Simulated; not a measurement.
Theory: DFT PBE, scalar-relativistic, plane waves, PAW. Cutoff 420 eV, Γ-centred meshes of about 0.25 Å⁻¹ or finer for metals and 0.3 Å⁻¹ for insulators (2π included), Gaussian smearing. No spin polarisation.

These relaxed cells of Si3Ge2 both derive from the diamond lattice, more or less distorted, and differ in how Si and Ge are arranged on its sites.

Cell 1.

Space group I4_1/amd:1 (No. 141). a = 3.940 Å, b = 3.940 Å, c = 27.862 Å, α = 90.00°, β = 90.00°, γ = 90.00°
```
atom  site  symmetry       x       y       z
  Si    8e      2mm. 0.5000  0.0000  0.3510
  Si    4a      -4m2  0.0000  0.5000  0.2500
  Ge    8e      2mm. 0.5000  0.5000  0.3004
```

Cell 2.

Space group Imma (No. 74). a = 3.941 Å, b = 19.719 Å, c = 5.575 Å, α = 90.00°, β = 90.00°, γ = 90.00°
```json
{"atom": "Si", "site": "4e", "symmetry": "mm2", "x": "0.5000", "y": "0.2500", "z": "0.6282"}
{"atom": "Si", "site": "8h", "symmetry": "m..", "x": "0.5000", "y": "0.1540", "z": "0.3707"}
{"atom": "Ge", "site": "8h", "symmetry": "m..", "x": "0.0000", "y": "0.4469", "z": "0.8814"}
```

Question: Which ordering is lower in energy, and by how much?

Answer: Cell 2 (Imma) is lower; cell 1 (I4_1/amd) lies 7 meV/atom higher. Cell 2, 21.7 Å³/atom, gap 0.41 eV on its mesh: around Si on a site of symmetry mm2 lie 4 Si at 2.38–2.39 Å; around Si on a site of symmetry m lie 3 Si at 2.38–2.39 Å and 1 Ge at 2.42 Å; Ge has 1 Si at 2.42 Å and 3 Ge at 2.46–2.48 Å. Cell 1, 21.6 Å³/atom, gap 0.44 eV on its mesh: around Si on a site of symmetry 2mm lie 2 Si at 2.38 Å and 2 Ge at 2.42 Å; Si on a site of symmetry -4m2 is surrounded by 4 Ge at 2.42 Å; Ge is surrounded by 4 Si at 2.42 Å.

Kohn–Sham gaps at this level usually fall short of measured ones. Cells relaxed within their symmetry can be saddle points. Other orderings may lie lower.

Timing: of two of the runs behind this (PBE cell relaxation; inputs of 10 atoms), the shorter needed 7.8 min of wall time and the longer 14 min, on one thread of Arm Neoverse V2. Launch command: `dft run input.yaml --threads 1 --pin off --max-ram 2560MiB --backend cpu --events-out ev --progress --plain --runs-dir out`. The hosts were shared, and the program was a development build.
